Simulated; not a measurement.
Method: DFT PBE, scalar-relativistic, plane waves, PAW, and for the lanthanide a 4f-in-core norm-conserving potential. All cells share a 690 eV cutoff and Γ-centred k meshes spaced at most about 0.3 Å⁻¹ (about 0.25 or finer for metals, 2π included). No spin polarisation.

Each guess is relaxed in cell and atoms at zero pressure, on a coarse mesh first where it starts far from rest and then on a converged one. The steps can't lower the symmetry of the start, but it can rise. Energies are static (0 K, no zero-point motion).

Two unrelaxed guesses for SmBiH3:

Guess 1.

```
Sm Bi H
1.0
     4.37348    0.00000    0.00000
     0.00000    4.37348    0.00000
     0.00000    0.00000    4.37348
Sm Bi H
1 1 3
Direct
  0.50000 0.50000 0.50000
  0.00000 0.00000 0.00000
  0.00000 0.50000 0.50000
  0.50000 0.00000 0.50000
  0.50000 0.50000 0.00000
```

Guess 2.

```
Sm Bi H
1.0
     4.30846    0.00000    0.00000
     0.00000    4.30846    0.00000
     0.00000    0.00000    4.30846
Sm Bi H
1 1 3
Direct
  0.00000 0.00000 0.00000
  0.50000 0.50000 0.50000
  0.50000 0.50000 0.00000
  0.00000 0.50000 0.50000
  0.50000 0.00000 0.50000
```

**Question.** Where do they end, and which end is lower?

**Answer.** Guess 1 ends lower, by 0.44 eV/atom. Guess 1: Pm-3m at 16.7 Å³/atom → Pm-3m (cubic perovskite type) at 15.5 Å³/atom; Guess 2: Pm-3m at 16.0 Å³/atom → Pm-3m (cubic perovskite type) at 15.8 Å³/atom. Counting H atoms around Bi and Sm (those within 1.25 times the shortest such distance or 1.15 times the sum of covalent radii, 1.27 where that leaves under three; the shortest distance is added where it exceeds 1.18 times the sum of covalent radii), the end of guess 1 has Sm 6, Bi 12 from 3.0 Å and the end of guess 2 has Sm 12, Bi 6. End of guess 1. Conventional cell: a = 4.264 Å. Sm has 6 H at 2.13 Å and 8 Bi at 3.69 Å; Bi is surrounded by 12 H at 3.02 Å and 8 Sm at 3.69 Å; H is surrounded by 2 Sm at 2.13 Å, 4 Bi at 3.02 Å and 8 H at 3.02 Å. End of guess 2. Conventional cell: a = 4.292 Å. Sm has 12 H at 3.04 Å and 8 Bi at 3.72 Å; Bi is surrounded by 6 H at 2.15 Å and 8 Sm at 3.72 Å; around H lie 2 Bi at 2.15 Å, 4 Sm at 3.04 Å and 8 H at 3.04 Å.

Ends held by symmetry can be saddle points. Neither end is the lowest form computed: that has space group P-6m2 (No. 187) and lies 60 meV/atom below the better end. Spin–orbit coupling, which can matter for Bi, is left out. With hydrogen, zero-point motion can shift such differences by 10 meV/atom or more. Some types were kept out of the candidates beforehand, so the set may lack a known form.

The lanthanide is trivalent by construction, without f bands, f moments or other valences.
